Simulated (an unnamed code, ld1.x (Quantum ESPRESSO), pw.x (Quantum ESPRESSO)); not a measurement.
**From atom to crystal: ultrasoft potential for magnesium**

```
Element                 : magnesium
Generator               : ld1.x (Quantum ESPRESSO) 7.5
Type                    : ultrasoft
Functional              : LDA (PW92)
Relativity              : scalar-relativistic
Frozen core             : [Ne]
Valence charge          : 2
Reference configuration : 3s1.5 3p0 (charge +0.5)
Partial waves           : 3s (bound): rcut 1.70, rcutus 2.10 bohr; 3s channel at -0.05 Ry: rcut 1.70, rcutus 2.10 bohr; 3p (bound, empty): rcut 2.30, rcutus 3.00 bohr; 3p channel at 0.7 Ry: rcut 2.30, rcutus 3.00 bohr
Local potential         : all-electron potential smoothed inside 1.60 bohr (lloc = -1)
Core correction         : none
Augmentation charge     : built from norm-conserving waves at rcut, not smoothed further
```

Atomic tests: cutoffs needed: 6 Ry and 8 Ry (the cutoffs (Ry, on a coarse ladder) from which the occupation-weighted sum of valence levels, in a spherical-Bessel basis at the reference potential, stays within 10 and 1 mRy of its value at 400 Ry); ghost test: no extra level below or beside the all-electron valence levels (s, p, d, f tested) (spherical-Bessel basis up to 400 Ry, 20 bohr box); largest excitation error: +77 meV (all-electron minus pseudo) for 3s0 3p1, out of 5 test configurations.

Crystal test: fcc Mg in pw.x 7.5, no spin, 13³ k-points, Fermi–Dirac smearing 0.01 Ry, cutoffs 40/600 Ry. The reference is all-electron LAPW (unnamed code) with the same functional, mesh and smearing; V0 and B0 come from Birch–Murnaghan fits to the pressures at five volumes. Errors are pseudo minus all-electron; Δ is the rms difference of the E(V) curves that follow from these fits, minima aligned, over ±6 % about the mean V0. Mesh and smearing are coarse, so the numbers serve the comparison and aren't converged zero-temperature values; the lattice is a test structure that the element need not adopt.

```csv
V (Å³/atom),P all-electron (GPa),P pseudo (GPa)
20.779,2.10,1.33
21.326,0.94,0.28
21.873,-0.08,-0.66
22.420,-0.97,-1.48
22.967,-1.77,-2.20
```

All-electron: a0 = 4.436 Å (V0 = 21.83 Å³/atom), B0 = 38.5 GPa.

Pseudopotential: mean pressure error (GPa): -0.59; a0 (Å): 4.413; a0 error (%): -0.53; B0 error (%): -2.7; Δ (meV/atom): 2.9. This is a poor potential for the solid.

**Question.** At the middle volume, how do free energy and pressure move when the wave cutoff is lowered (ecutrho held at 600 Ry)?

**Answer.**

```tsv
cutoff (Ry)	shift of F (meV/atom)	shift of P (GPa)
18	+0.6	-0.01
24	+0.2	-0.00
32	+0.0	-0.00
```

Input at the middle volume:

```
&control
  calculation='scf', prefix='x', pseudo_dir='./', outdir='./tmp', tstress=.true., disk_io='none'
/
&system
  ibrav=0, nat=1, ntyp=1, ecutwfc=40, ecutrho=600, nbnd=8,
  occupations='smearing', smearing='fd', degauss=0.01
/
&electrons
  conv_thr=1e-09, mixing_beta=0.4, electron_maxstep=70
/
ATOMIC_SPECIES
Mg 1.0 Mg.UPF
CELL_PARAMETERS angstrom
  0.00000000 2.21969235 2.21969235
  2.21969235 0.00000000 2.21969235
  2.21969235 2.21969235 0.00000000
ATOMIC_POSITIONS crystal
Mg 0.0000 0.0000 0.0000
K_POINTS automatic
13 13 13 0 0 0
```

```bash
pw.x < Mg.scf.in > Mg.scf.out
```

Lines of the output:

```
Message from routine setup:
     using ibrav=0 with symmetry is DISCOURAGED, use correct ibrav instead
     lattice parameter (alat)  =       5.9321  a.u.
     unit-cell volume          =     147.6063 (a.u.)^3
     number of electrons       =         2.00
     number of Kohn-Sham states=            8
     kinetic-energy cutoff     =      40.0000  Ry
     charge density cutoff     =     600.0000  Ry
     scf convergence threshold =      1.0E-09
     Exchange-correlation= PW
     number of k points=    84  Fermi-Dirac smearing, width (Ry)=  0.0100
     iteration #  1     ecut=    40.00 Ry     beta= 0.40
     total energy              =      -1.80296989 Ry
     estimated scf accuracy    <       0.00501747 Ry
     iteration #  2     ecut=    40.00 Ry     beta= 0.40
     total energy              =      -1.80310850 Ry
     estimated scf accuracy    <       0.00180288 Ry
     iteration #  3     ecut=    40.00 Ry     beta= 0.40
     total energy              =      -1.80311688 Ry
     estimated scf accuracy    <       0.00000099 Ry
     iteration #  4     ecut=    40.00 Ry     beta= 0.40
     total energy              =      -1.80311736 Ry
     estimated scf accuracy    <       0.00000009 Ry
     iteration #  5     ecut=    40.00 Ry     beta= 0.40
     the Fermi energy is     3.6609 ev
!    total energy              =      -1.80311737 Ry
     estimated scf accuracy    <          2.9E-10 Ry
     smearing contrib. (-TS)   =      -0.00195213 Ry
     The total energy is F=E-TS. E is the sum of the following terms:
     one-electron contribution =       1.24876925 Ry
     hartree contribution      =       0.00344917 Ry
     xc contribution           =      -0.86731086 Ry
     ewald contribution        =      -2.18607279 Ry
     convergence has been achieved in   5 iterations
          total   stress  (Ry/bohr**3)                   (kbar)     P=       -6.55
     Message from routine punch:
     Nothing written, as per user request (disk_io='none')
```

The run at the middle volume (84 k-points, 5 iterations) took about 4.8 s on one core of a shared host (Neoverse-V1, 32 threads, 247 GiB, load 32).
